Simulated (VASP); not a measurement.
Runs of VASP 6.6.1 on Re. Symmetry: Im-3m, No. 229, cubic system. Conventional cell: a = 3.114 Å, b = 3.114 Å, c = 3.114 Å, α = 90.00°, β = 90.00°, γ = 90.00°. Re (site symmetry m-3m) has 8 Re at 2.70 Å as nearest neighbours. This isn't the form of Re at room conditions, which is hcp.

| task | cell | gap on the mesh (eV) | pressure (GPa) |
| --- | --- | --- | --- |
| electric field gradients | as given | none | -0.5 |
| electric field gradients | volume scaled by 1.02, PAW files | none | (a) |
| single point | as given | none | -0.5 |
| electric field gradients | volume scaled by 1.06, PAW files | none | -18.7 |

Alike in all rows: level PBE; potentials or basis VASP PAW PBE potentials, release 64 (Re); no spin polarisation; k mesh 15 × 15 × 15; cutoff (eV) 520; smearing fermi-dirac 0.05 eV.

**Question.** Estimate the missing entries.

**Answer.** (a) -7.3.

Caveats: so large a pressure means that the cell lies far from this level's equilibrium, or that cutoff or potentials fall short (some runs).

A k mesh can miss the band edges, and the runs leave out spin-orbit coupling on Re.

A gap of «none» marks a metal or a gap under the smearing width.

Cost: 4 timed runs behind this took 14 to 18 s of wall time each, on one MPI rank of Intel Xeon Platinum 8259CL (Skylake/Cascade Lake). For example: PBE single point, 16 s. Launch command: `mpirun -np 1 vasp_std > vasp.out`. The hosts were shared, so the times are rough.
